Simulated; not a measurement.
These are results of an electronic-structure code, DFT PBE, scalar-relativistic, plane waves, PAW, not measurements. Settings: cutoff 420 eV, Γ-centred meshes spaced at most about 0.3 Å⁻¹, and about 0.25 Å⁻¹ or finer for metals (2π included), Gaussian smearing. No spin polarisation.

All energies are static (0 K, no zero-point motion).

**Question.** Order these relaxed structures of Zn3Se by energy, lowest first, with the energy over the lowest of them.
A.

```
CELL_PARAMETERS angstrom
5.28231 0.00000 0.00000
0.00000 5.28231 0.00000
0.00000 0.00000 5.28231
ATOMIC_POSITIONS crystal
Zn 0.00000 0.50000 0.25000
Zn 0.00000 0.50000 0.75000
Zn 0.25000 0.00000 0.50000
Zn 0.75000 0.00000 0.50000
Zn 0.50000 0.75000 0.00000
Zn 0.50000 0.25000 0.00000
Se 0.00000 0.00000 0.00000
Se 0.50000 0.50000 0.50000
```

B.

```
CELL_PARAMETERS angstrom
-2.70912 2.70912 2.70912
2.70912 -2.70912 2.70912
2.70912 2.70912 -2.70912
ATOMIC_POSITIONS crystal
Zn 0.50000 0.50000 0.00000
Zn 0.50000 0.00000 0.50000
Zn 0.00000 0.50000 0.50000
Se 0.00000 0.00000 0.00000
```

C.

```
CELL_PARAMETERS angstrom
4.14458 0.00000 0.00000
0.00000 4.14458 0.00000
0.00000 0.00000 4.14458
ATOMIC_POSITIONS crystal
Zn 0.00000 0.50000 0.50000
Zn 0.50000 0.00000 0.50000
Zn 0.50000 0.50000 0.00000
Se 0.00000 0.00000 0.00000
```

D.

```
CELL_PARAMETERS angstrom
4.93978 0.00000 0.00000
-2.46989 4.27797 0.00000
0.00000 0.00000 7.70831
ATOMIC_POSITIONS crystal
Zn 0.00000 0.00000 0.25000
Zn 0.00000 0.00000 0.75000
Zn 0.33333 0.66667 0.58788
Zn 0.66667 0.33333 0.08788
Zn 0.33333 0.66667 0.91212
Zn 0.66667 0.33333 0.41212
Se 0.33333 0.66667 0.25000
Se 0.66667 0.33333 0.75000
```

**Answer.** B (0 meV/atom), C (10 meV/atom), A (74 meV/atom), D (153 meV/atom). Forms: B Im-3m; C Pm-3m; A Pm-3n; D Na3As type, P6_3/mmc. Counting Zn atoms around Se (those within 1.25 times the shortest such distance or 1.15 times the sum of covalent radii; a plus sign parts nearer from farther groups; the shortest distance is added where it is long for a bond): B has Se 6; C has Se 12 from 2.9 Å; A has Se 12 from 3.0 Å; D has Se 2+3+6. All come from invented guesses. Even the lowest of the cells shown lies +0.13 eV/atom against the elements.

For metals, differences of a few meV/atom aren't resolved. Cells relaxed within their symmetry can be saddle points. Some candidate types were left out of the draw beforehand, so a known form may be missing.
